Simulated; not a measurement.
## Charge transition levels of an O vacancy in wurtzite ZnO

Supercell of 95 atoms (a = 9.690 Å, b = 11.189 Å, c = 10.429 Å, α = 90.00°, β = 90.00°, γ = 90.00°), the single k point (¼, ¼, ¼) without its symmetry partners, the program with PAW and plane waves, without spin–orbit coupling. Each charge state was relaxed with PBEsol; other functionals are single points on PBEsol atoms; where several starts ran, each row takes the lowest. The valence top and gap of the host come from its small cell on a dense mesh, with the band extrema sought between the mesh points, lined up by the mean potential. Energies hold the monopole and alignment terms (assumed dielectric constant 8.3) and put the Fermi level at the host's valence top.

PBEsol (host gap 0.70 eV):

| charge | energy less that of q = +2 (eV) | moment (μB) | nearest atoms to the placed atom or the middle of the vacant sites (Å) |
| --- | --- | --- | --- |
| +2 | 0.000 | 0 (no spin) | Zn 2.42, Zn 2.42, Zn 2.44, Zn 2.45 |
| +1* | 0.866 | 1.0 | Zn 2.05, Zn 2.06, Zn 2.06, Zn 2.06 |
| 0 | 1.047 | 0 (no spin) | Zn 1.72, Zn 1.73, Zn 1.75, Zn 1.76 |
| −1* | 2.874 | 0.0 | Zn 1.70, Zn 1.72, Zn 1.74, Zn 1.75 |

Q: Where do the PBEsol transition levels lie? A level (q/q′) is [E(q′) − E(q)]/(q − q′).

A: Among the charges computed, from the valence top: (+2/0) at 0.52 eV; (0/−1) at 1.83 eV (with a starred state), above the gap.

Q: With a host gap of 2.53 eV, estimate where HSE06 puts the levels of the charges +2, +1, 0.

A: Among the charges computed, from the valence top: (+2/0) at 1.62 eV. The state +1 is never the lowest among those computed.

HSE06 (host gap 2.53 eV):

```csv
charge,energy less that of q = +2 (eV),moment (μB),nearest atoms to the placed atom or the middle of the vacant sites (Å)
+2,0.000,0 (no spin),"Zn 2.42, Zn 2.42, Zn 2.44, Zn 2.45"
+1,1.897,1.0,"Zn 2.05, Zn 2.06, Zn 2.06, Zn 2.06"
0,3.230,0 (no spin),"Zn 1.72, Zn 1.73, Zn 1.75, Zn 1.76"
```

Q: By HSE06 the formation energies against the elements at the valence top are 0.70 eV (q = +2), 2.61 eV (q = +1), 3.93 eV (q = 0). Which of these states is stable with the Fermi level 0.63 eV above the valence top?

A: E(q) + q·E_F gives 1.96 eV (q = +2), 3.24 eV (q = +1), 3.93 eV (q = 0), so q = +2 (charges beyond the list could lie lower).

* the charge sits partly or wholly in a band of the host, so this cell can't place a level with this state, and a match or miss with it says little.

A level within a few tenths of an eV of an edge may be shallow, or near the edge only because that functional's gap is too small. A cell of this size at one k point can't place a shallow carrier.

Semilocal functionals tend to spread a hole or an electron that a hybrid traps, and a hybrid on PBEsol atoms lacks the distortion that traps it.

Each state relaxed from few starts and may have missed a lower structure; the structure can change with the charge, also beyond the atoms listed.

The alignment term reaches 0.44 eV here, and the levels are uncertain by a good part of that.

By PBEsol the host's top filled band at this k point lies 0.10 eV below the valence top and its lowest empty band 0.96 eV above the conduction edge. A charge in those bands shifts the levels by as much, and the point-charge term doesn't apply to it.

A level outside the gap means that one of its two charge states isn't stable for a Fermi level in the gap, in this cell.

In HSE06 the oxygen vacancy is a deep, negative-U donor: the +2/0 level lies at 1.62 eV in a 2.53 eV gap, and +1 is never the lowest of the three charges. The neutral vacancy holds two electrons in a symmetric combination of Zn 4s-derived dangling bonds, which draws the neighbouring cations inward to about 1.72 Å from the vacant site. Once this state is emptied, the cations repel one another and strengthen their bonds to the remaining oxygens, moving out to about 2.42 Å. The lattice energy gained this way probably outweighs the repulsion between the paired electrons.

The vacancy is therefore an unlikely source of the n-type conductivity of ZnO, but could compensate acceptors when the Fermi level is low. The PBEsol level is too close to the conduction edge to test its depth. The HSE06 gap is itself well below experiment, probably because the standard exchange fraction leaves the Zn 3d states too shallow and their repulsion with O 2p too strong, so the donor's ionisation energy remains uncertain.

Wall times, where recorded: PBEsol single point (4 runs, 2 to 96 atoms), 1.5 to 24 s each on 7 to 8 threads, plus one NVIDIA GB300 GPU for 3 of the runs; PBEsol relaxation (4 runs, 95 atoms), 10 to 16 s each on one NVIDIA GB300 GPU, with 8 threads; HSE06 single point (7 runs, 2 to 96 atoms), 3.9 s to 14 min each on 7 to 8 threads, plus one NVIDIA GB300 GPU for 6 of the runs. They ran on 7 to 8 threads of Arm Neoverse V2 (where recorded), plus one NVIDIA GB300 GPU for 13 of the runs. Each time covers all that its run computed. Some machines were shared with other jobs. The program was a development build.
